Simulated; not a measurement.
Run, AlB$_{2}$As$_{2}$

Input file of the program:

```yaml
crystal:
  lattice:
    - [3.06764, 0.0, 0.0]
    - [-0.089095, -7.547998, 0.0]
    - [0.0, 0.0, 20.96802431]
  atoms:
    - { symbol: As, position: [0.952758, 0.777867, 0.41252248] }
    - { symbol: As, position: [0.925093, 0.008227, 0.5207663] }
    - { symbol: As, position: [0.967061, 0.396963, 0.41479877] }
    - { symbol: As, position: [0.963996, 0.632263, 0.53451792] }
    - { symbol: Al, position: [0.407044, 0.049219, 0.40537916] }
    - { symbol: Al, position: [0.388052, 0.324371, 0.52056208] }
    - { symbol: B, position: [0.4889, 0.811101, 0.48248135] }
    - { symbol: B, position: [0.509332, 0.090301, 0.59462084] }
    - { symbol: B, position: [0.525775, 0.549786, 0.43828993] }
    - { symbol: B, position: [0.441408, 0.824108, 0.55596356] }
kpoints:
  mp_grid: { grid: [6, 3, 1], shift: [0.5, 0.0, 0.0] }
magnetization:
  spin_polarized: false
scf:
  occupations: { method: fermi_dirac, width: 0.0669 }
  lower_state_search: "off"
  max_iter: 200
hamiltonian:
  pseudopotentials: { kind: paw }
  xc: r2scan
efield:
  axis: 3
  dipole_correction: true
  amplitude: 0.136
basis:
  ecutwfc: 500
  fft_grid_basis: typed
output:
  forces: true
  stress: true
  eigenvalues: true
  bader: true
  populations: true
  elf: true
  write_potential: true
  volumetric_format: npy
  dos:
    e_range: [-12, 8]
    de: 0.05
    projected: { site_lists: { Al: [Al], As: [As], B: [B] } }
    method: { smearing: { sigma: 0.1, scheme: gaussian } }
  write_potential_components: true
checkpoint:
  read: saved_state
```

The run starts from an earlier solution of this cell. 

Excerpt of what it printed:

```
Pseudopotentials: kind: paw
Pseudopotential: As, paw, valence charge 15, recommended cutoff 500 eV (meta_gga), As.paw
Pseudopotential: Al, paw, valence charge 3, recommended cutoff 500 eV (meta_gga), Al.paw
Pseudopotential: B, paw, valence charge 3, recommended cutoff 500 eV (meta_gga), B.paw
Functional definition: r2SCAN
  exchange = r2scan_x(k0 = k0, k1 = k1, a1 = a1)
  correlation = r2scan_c
Crystal: 10 atoms, lattice volume = 485.505 Å³
Basis set: ecut = 500 eV, 12369 PW (Γ), exchange–correlation on 96×240×640 points (64 copies of the dense FFT grid, shifted against one another)
Bands: 49, of which v1, the nominal top of the filled ones, is band 39 counted from 1 (38 counted from 0)
Symmetry: 1 space group operations
Space group: P1 (ITA 1), of the structure as read, at distance tolerance 7.9e-5 Å
k-points: 9 of 18 (time reversal used)
Initial density: read from a saved state, or passed on in memory by an earlier SCF of this step, an earlier step, the calling program or the single point that the run made first
Functional: x = r2scan, c = r2scan; τ floored in thin density (d = 2e-4 eV/Å³)
SCF iter   1: F=-21152.2939 eV  Δρ=5.21e-4  dr2=8.54e-3  dr2_τ=1.47e-3  p=-0.070 e·Å  D=-2.63e-2 V/Å  ΔV_dip=0.55 eV  dr2_dipole=9.22e-5  V_vac-E_F(+/−)=6.07/3.03 eV
SCF iter   2: F=-21152.3003 eV  Δρ=2.31e-4  dr2=5.15e-4  dr2_τ=1.56e-5  p=-0.070 e·Å  D=-2.60e-2 V/Å  ΔV_dip=0.55 eV  dr2_dipole=9.87e-6  V_vac-E_F(+/−)=6.24/3.21 eV
SCF iter   3: F=-21152.3004 eV  Δρ=1.02e-4  dr2=2.68e-4  dr2_τ=1.23e-6  p=-0.069 e·Å  D=-2.59e-2 V/Å  ΔV_dip=0.54 eV  dr2_dipole=1.44e-7  V_vac-E_F(+/−)=6.24/3.21 eV  defer=1
SCF iter   4: F=-21152.3005 eV  Δρ=2.32e-5  dr2=1.38e-5  dr2_τ=9.41e-8  p=-0.069 e·Å  D=-2.57e-2 V/Å  ΔV_dip=0.54 eV  dr2_dipole=6.17e-7  V_vac-E_F(+/−)=6.24/3.22 eV  defer=1
SCF iter   5: F=-21152.3005 eV  Δρ=8.78e-6  dr2=1.44e-6  dr2_τ=1.14e-8  p=-0.069 e·Å  D=-2.55e-2 V/Å  ΔV_dip=0.54 eV  dr2_dipole=5.98e-9  V_vac-E_F(+/−)=6.24/3.22 eV  defer=1
SCF iter   6: F=-21152.3005 eV  Δρ=2.41e-6  dr2=7.27e-8  dr2_τ=9.24e-10  p=-0.068 e·Å  D=-2.55e-2 V/Å  ΔV_dip=0.53 eV  dr2_dipole=5.02e-10  V_vac-E_F(+/−)=6.24/3.22 eV
Free energy (F): -21152.3005 eV
Harris-Foulkes:  -21152.3005 eV  (|F-HF|=2.89e-8)
Internal energy: -21152.2269 eV  (E = F + TS)
E sigma→0 (E₀):  -21152.2637 eV
Entropy (-TS):   -0.0736 eV (-7.360 meV/atom)
Fermi energy:    -0.3341 eV
Dipole field:    D = -0.0255 V/Å  (p = -0.0683 e·Å, saw-weighted, corrected)
Work function:   not extracted (applied field tilts the vacuum); planar V_es + V_field profile in the machine report
Levels:          The Fermi level and band energies are counted from a zero that moves with the ramp; work functions are not
--- Per-component energies (eV) ---
  E_band       = -1757.0323
  E_kinetic    = 653.1607
  E_local      = -58175.6521  (includes V_loc(G=0)·N_el)
  E_nonlocal   = -2608.5549
  E_hartree    = 29027.3793
  E_xc         = -495.4041
  E_vxc        = -567.3553  (∫ρ·V_xc dr)
  E_paw        = -8657.0007  (= ΣΔE_a)
  E_vpaw       = 862.7439  (= ΣTr[D̂ρ^β])
  E_aug_tail   =  0.0000  (compensation charges beyond the density's cutoff)
  E_vtau       = 29.8280  (kinetic-family band-sum trace: ∫τ·v_τ [+ j·A + Jᵃ·Aᵃ] dr)
  E_efield     = 0.0102  (sawtooth field / dipole correction)
  E_vefield    = -5.9782  (∫n·V_field dr)
  E_ewald      = 19109.8583
  E_core_change = -6.0236  (= ΣΔE_core)
  E_smearing   = -0.0736  (= −TS)
--- Forces (eV/Å), atoms counted from 1 ---
  atom   1  As     0.1208     0.1102    -2.0244
  atom   2  As     1.0201    -3.5578     1.7436
  atom   3  As     2.3918     2.3451    -1.0968
  atom   4  As    -0.0291     1.7434     2.9002
  atom   5  Al     0.2960    -1.1111     0.2731
  atom   6  Al     0.3156     0.5260     0.8209
  atom   7  B     -0.5945     1.3666    -4.3564
  atom   8  B     -0.5804     0.3877    -1.5751
  atom   9  B     -2.4327    -0.9392     0.4462
  atom  10  B     -0.5077    -0.8710     2.8688
--- Stress (GPa, compression-positive) ---
        5.6272       0.3286      -0.9583
        0.3286       3.5758      -0.5899
       -0.9583      -0.5899       3.1706
  P = ⅓ Tr σ = 4.1245 GPa (41.245 kbar)
--- Löwdin populations: 10 sites ---
  site symbol       q [e]
     0     As     14.6116
     1     As     14.4114
     2     As     14.7383
     3     As     14.4669
     4     Al      2.8041
     5     Al      2.6977
     6      B      3.4770
     7      B      3.2933
     8      B      3.5718
     9      B      3.3908
  spilling = 0.0069 (of n_electrons = 78.0000)
--- Bader charges: 10 sites ---
  site symbol  charge [e]  shift [e]
     0     As     -0.5035     0.0088
     1     As     -0.2648     0.0083
     2     As     -0.5990     0.0105
     3     As     -0.0921     0.0063
     4     Al      1.0617     0.0030
     5     Al      1.4759     0.0038
     6      B     -0.8049     0.0059
     7      B     -0.3624     0.0020
     8      B     -0.2400     0.0103
     9      B      0.3293     0.0089
```

Origin: a slab in vacuum, so it need not be a known compound. Caveats: the exchange-correlation potential is rough where the density is thin; the k mesh is coarse if the cell is a metal; atoms or cell far from equilibrium; stress is the mean over slab and vacuum.

Run time: the run behind this (10 atoms in its input) took 3.8 min of wall time on 2 threads (processor not recorded). The program was a development build.
